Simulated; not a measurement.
A run on TaRu: DFT, PBE, norm-conserving pseudopotentials, the program's default files, scalar-relativistic.

Command: `dft run input.yaml --threads 1 --pin off --max-ram 2048MiB --backend cpu --events-out ev --progress --plain --runs-dir out`

```yaml
crystal:
  lattice:
    - [3.1734620261, 0.0, 0.0]
    - [0.0, 3.1734620261, 0.0]
    - [0.0, 0.0, 3.1734620261]
  atoms:
    - { symbol: Ta, position: [0.5, 0.5, 0.5] }
    - { symbol: Ru, position: [0.0, 0.0, 0.0] }
kpoints:
  mp_grid: { grid: [13, 13, 13] }
scf:
  occupations: { method: fermi_dirac, width: 0.05 }
hamiltonian:
  xc: pbe
  pseudopotentials: { kind: nc }
output:
  forces: true
  stress: true
  eigenvalues: true
  efg: { contact_densities: true }
```

Task: How does the run end?

Result: It is refused before any iteration. The log ends:
```
Error: output.efg without hamiltonian.pseudopotentials.kind: paw|paw_fr|all_electron or hamiltonian.pseudopotentials.kind: all_electron — the all-electron EFG reconstruction needs the PAW one-centre densities; drop the efg request, or set kind: paw (paw_fr under spin-orbit coupling) (under a functional that reads the kinetic-energy density, kind: paw is refused in some combinations and carries risks of its own in the rest: see hamiltonian.xc for the refusals and hamiltonian.pseudopotentials.kind for the risks, both in the input reference; kind: paw is refused beside gw.static_remainder)
```

The run behind this (2 atoms in its input) lasted 0.03 s of wall time on one thread of Arm Neoverse V1. The host was shared, so the time is rough. The program was a development build.
